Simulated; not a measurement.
# YPt3 (AuCu3 type): other levels of theory at one geometry

Task: rerun one cell of YPt3 (AuCu3 type) with changes to the functional and spin–orbit coupling, and weigh what each level gives against its time.

Program: an electronic-structure code. Level of theory: DFT at several levels, plane waves, PAW. These are calculated values, not measurements.

**1. Starting point**

Symmetry: Pm-3m, No. 221, cubic system. The conventional cell has a = 4.124 Å, b = 4.124 Å, c = 4.124 Å, α = 90.00°, β = 90.00°, γ = 90.00°. Y (site symmetry m-3m) is surrounded by 12 Pt at 2.92 Å. Around Pt (site symmetry 4/mmm) lie 4 Y at 2.92 Å and 8 Pt at 2.92 Å.

Coordinates:

```
Y Pt
1.0
     4.12382    0.00000    0.00000
     0.00000    4.12382    0.00000
     0.00000    0.00000    4.12382
Y Pt
1 3
Direct
  0.00000 0.00000 0.00000
  0.00000 0.50000 0.50000
  0.50000 0.50000 0.00000
  0.50000 0.00000 0.50000
```

This cell comes from an earlier session at PBE: 17.532 Å³/atom at -0.01 GPa, on a 8×8×8 mesh, a metal on this mesh.

Levels to run: PBE+SOC; r²SCAN; PBEsol; LDA. Hardware: 2 threads of Intel Xeon at 2.70GHz, shared host.

**2. PBE+SOC**

File input.yaml:

```yaml
crystal:
  lattice:
    - [4.1238249724, 0.0, 0.0]
    - [0.0, 4.1238249724, 0.0]
    - [0.0, 0.0, 4.1238249724]
  atoms:
    - { symbol: "Y", position: [0.0, 0.0, 0.0] }
    - { symbol: Pt, position: [0.0, 0.5, 0.5] }
    - { symbol: Pt, position: [0.5, 0.5, 0.0] }
    - { symbol: Pt, position: [0.5, 0.0, 0.5] }
basis:
  ecutwfc: 420
  ecutrho_ratio: 4
kpoints:
  mp_grid: { grid: [8, 8, 8] }
hamiltonian:
  xc: pbe
scf:
  occupations: { method: gaussian, width: 0.05 }
output:
  forces: true
  stress: true
  eigenvalues: true
  populations: true
  dos: { projected: true, de: 0.02 }
  write_density: true
  write_potential: true
  elf: true
  volumetric_format: npy
magnetization:
  noncollinear: true
  spin_orbit: true
```

Launch:

```console
$ dft run input.yaml --threads 2 --pin off --max-ram 2662MiB --backend cpu --events-out ev --progress --plain --runs-dir out
```

After this run come: r²SCAN; PBEsol; LDA.

Before running it: what results should come out? Wanted: for each run, pressure.

**Answer**, as computed:

| level | mesh | gap on the mesh (eV) | pressure (GPa) | time |
| --- | --- | --- | --- | --- |
| PBE | 8×8×8 | metal | 0.0 | 26 s* |
| LDA | 8×8×8 | metal | -11.8 | 3 s |
| PBEsol | 8×8×8 | metal | -7.7 | 3.6 s |
| PBE+SOC | 8×8×8 | metal | -0.3 | 35 s* |
| r²SCAN | 8×8×8 | metal | -3.4 | 9.3 s |

Times are on 2 threads of Intel Xeon at 2.70GHz, shared host. * Includes bands or densities of states.

The pressure runs from -11.8 GPa (LDA) to 0.0 GPa (PBE); a negative pressure means that level wants a smaller cell, a positive one a larger cell. Every level gives a metal. Total energies of different levels have different zeros and can't be compared.
